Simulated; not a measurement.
## ZrSi2, single run

input.yaml:

```yaml
crystal:
  lattice:
    - [3.654323, 0.0, 0.0]
    - [1.827162, -7.220792, 0.0]
    - [0.0, 0.0, -3.626646]
  atoms:
    - { symbol: Si, position: [0.75, 0.5, 0.75] }
    - { symbol: Si, position: [0.25, 0.5, 0.25] }
    - { symbol: Zr, position: [0.106, 0.788, 0.75] }
    - { symbol: Zr, position: [0.894, 0.212, 0.25] }
    - { symbol: Si, position: [0.441, 0.118, 0.75] }
    - { symbol: Si, position: [0.559, 0.882, 0.25] }
  symmetry: { tolerance: 0.0003 }
kpoints:
  mp_grid: { grid: [5, 5, 5], shift: [0, 0, 0] }
magnetization:
  spin_polarized: false
scf:
  occupations: { method: fermi_dirac, width: 0.0178 }
  max_iter: 80
hamiltonian:
  pseudopotentials: { kind: paw }
  xc: pbe
basis:
  ecutwfc: 420
  ecutrho_ratio: 0
output:
  forces: true
  stress: true
  eigenvalues: true
```

Run with:

```bash
dft run input.yaml --threads 1 --pin off --max-ram 2560MiB --backend cpu --events-out ev --progress --plain --runs-dir out
```

Origin of the cell: a known structure type with other elements, at an estimated volume, so it need not be a known compound.

Output:

```
Error: invalid value for `basis.ecutrho_ratio`: must be in [1, 1024]; got 0
```

Problem. Why did it fail?

Solution. It holds a density cutoff below four times the waves': `basis.ecutrho_ratio` typed as 0. The program refused the input.

The run behind this (6 atoms in its input) lasted 0.07 s of wall time on one thread (processor not recorded). The program was a development build.
